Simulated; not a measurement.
# K2PtBr6: the cell at several levels of theory

An exercise on one series of results from a longer session: the logs are not shown, and one member is left open.

Program: an electronic-structure code. PAW datasets, plane waves, zero pressure. Note: simulated data, non-magnetic, for a generated structure that need not be the stable one.

**Starting point**

It is cubic, Fm-3m (No. 225); conventional cell a = 10.770 Å, 34.70 Å³ an atom. Around K lie 12 Br at 3.81 Å; around Pt lie 6 Br at 2.54 Å; around Br lie 1 Pt at 2.54 Å.

Coordinates:

```cif
data_structure
_symmetry_space_group_name_H-M 'P 1'
_symmetry_Int_Tables_number 1
_cell_length_a 7.6153
_cell_length_b 7.6153
_cell_length_c 7.6153
_cell_angle_alpha 60.000
_cell_angle_beta 60.000
_cell_angle_gamma 60.000
_cell_volume 312.29
loop_
_atom_site_label
_atom_site_type_symbol
_atom_site_fract_x
_atom_site_fract_y
_atom_site_fract_z
_atom_site_occupancy
K1 K 0.25000 0.25000 0.25000 1
K2 K 0.75000 0.75000 0.75000 1
Pt1 Pt 0.00000 0.00000 0.00000 1
Br1 Br 0.23585 0.76415 0.76415 1
Br2 Br 0.23585 0.76415 0.23585 1
Br3 Br 0.76415 0.23585 0.76415 1
Br4 Br 0.76415 0.23585 0.23585 1
Br5 Br 0.76415 0.76415 0.23585 1
Br6 Br 0.23585 0.23585 0.76415 1
```

The first run:

Contents of input.yaml:

```yaml
crystal:
  lattice:
    - [0.0, 5.384864024, 5.384864024]
    - [5.384864024, 0.0, 5.384864024]
    - [5.384864024, 5.384864024, 0.0]
  atoms:
    - { symbol: K, position: [0.25, 0.25, 0.25] }
    - { symbol: K, position: [0.75, 0.75, 0.75] }
    - { symbol: Pt, position: [0.0, 0.0, 0.0] }
    - { symbol: Br, position: [0.2358490566, 0.7641509434, 0.7641509434] }
    - { symbol: Br, position: [0.2358490566, 0.7641509434, 0.2358490566] }
    - { symbol: Br, position: [0.7641509434, 0.2358490566, 0.7641509434] }
    - { symbol: Br, position: [0.7641509434, 0.2358490566, 0.2358490566] }
    - { symbol: Br, position: [0.7641509434, 0.7641509434, 0.2358490566] }
    - { symbol: Br, position: [0.2358490566, 0.2358490566, 0.7641509434] }
kpoints:
  mp_grid: { grid: [4, 4, 4] }
hamiltonian:
  xc: pbe
scf:
  occupations: { method: fermi_dirac, width: 0.02 }
relax:
  f_tol: 0.005
  cell: {}
```

Launch:

```bash
> dft run input.yaml --threads 4 --pin off --max-ram 7372MiB --backend cpu --events-out ev --progress --plain --runs-dir out
```

Among the steps run: Relaxing with PBE; r2SCAN: cell and atoms; Relaxation with PBEsol; Relaxing with LDA.

One of the session's tables, all rows but one given; the rest of the session is left out.

It belongs to the step «The cells side by side». 

```
 level   a (Å)  volume (Å³/atom)
   PBE  10.569            32.798
r2SCAN  10.380            31.070
PBEsol  10.249            29.905
   LDA       ?                 ?
```

Q: Estimate the row for LDA from the others.

As computed: a (Å): 9.983; volume (Å³/atom): 27.640. In the column «a (Å)» it is the lowest.

In words: From the start to the first minimum the volume moved by -5.5 %. LDA gives the smallest cell and PBE the largest; they differ by 18.7 % in volume, a mean of 5.9 % in length.

Wall times with 9 atoms in the input: LDA relaxation, 48 s; PBEsol relaxation, 56 s; PBE relaxation, 61 s; r2SCAN relaxation, 2.5 min. They ran on 4 threads of Intel Xeon at 2.5 GHz (Skylake/Cascade Lake). This isn't a like-for-like benchmark. The hosts were shared, so the times are rough. The program was a development build.
